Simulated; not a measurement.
# Calculated 17O NMR of the central transition for Li2CO3

Cell: a COD entry, ions relaxed with PBE at fixed cell.

Space group C2/c (No. 15); a = 8.3593, b = 4.9725, c = 6.1975 Å, β = 114.83°.

```
site  Wyckoff  site symmetry       x       y       z
  Li       8f              1  0.6976  0.9472  0.8358
   C       4e              2  0.5000  0.5670  0.2500
  O7       4e              2  0.5000  0.8244  0.2500
  O9       8f              1  0.1475  0.9358  0.3127
```

One atom of each set is listed; the run and its k-mesh use a cell of 12 atoms with edges of 4.86, 4.86, 6.20 Å.

The numbers come from a DFT calculation (r2SCAN, plane waves and PAW (field gradients read without the response of the frozen cores, which leaves them typically 4 to 6 % off), scalar-relativistic, 500 eV cutoff, Γ-centred 5×5×4 k-points, Fermi–Dirac smearing 0.02 eV).

17O has I = 5/2 and Q = -25.58 mb (Pyykkö 2018); at 7.05 T its Larmor frequency is ν₀ = 40.7 MHz. Only the quadrupole interaction is simulated: positions count from each site's isotropic chemical shift, and J coupling is left out, as are shift anisotropy and dipolar coupling, which fast spinning averages.

Problem. Simulate the second-order pattern (fast magic-angle spinning, Gaussian broadening 0.6 kHz) of site O9 (1 C at 1.30 Å, 3 Li at 1.94–2.01 Å; also 2 Li at 3.09–3.25 Å).

Solution. The calculation gives C_Q = -8.25 MHz and η = 0.87, so ν_Q = 1.24 MHz and the centre of gravity lies at -309 ppm (-12.6 kHz).

offset (kHz), height and a bar:
```
   -29.89          0 
   -29.07          0 
   -28.26          4 #
   -27.45          8 ##
   -26.64         13 ####
   -25.83         17 #####
   -25.02         18 #####
   -24.20         19 ######
   -23.39         19 ######
   -22.58         20 ######
   -21.77         21 ######
   -20.96         22 #######
   -20.14         23 #######
   -19.33         24 #######
   -18.52         26 ########
   -17.71         28 ########
   -16.90         30 #########
   -16.09         40 ############
   -15.27         75 #######################
   -14.46        100 ##############################
   -13.65         90 ###########################
   -12.84         93 ############################
   -12.03         81 ########################
   -11.21         63 ###################
   -10.40         54 ################
    -9.59         49 ###############
    -8.78         45 #############
    -7.97         41 ############
    -7.16         39 ############
    -6.34         36 ###########
    -5.53         34 ##########
    -4.72         33 ##########
    -3.91         31 #########
    -3.10         30 #########
    -2.29         29 #########
    -1.47         27 ########
    -0.66         26 ########
     0.15          7 ##
     0.96          0 
     1.77          0
```

The largest force is 0.5 eV/Å, so the atoms aren't at the calculated equilibrium and relaxing them would move these values.

Cost: the run behind this (12 atoms in its input) took 16 s of wall time on one thread of Intel Xeon Platinum 8488C (Sapphire Rapids), with a peak memory of 0.75 GiB. Command: `dft run input.yaml --threads 1 --pin off --max-ram 3072MiB --backend cpu --events-out ev --progress --plain --runs-dir out`. The host was shared, so the time is rough. The program was a development build.
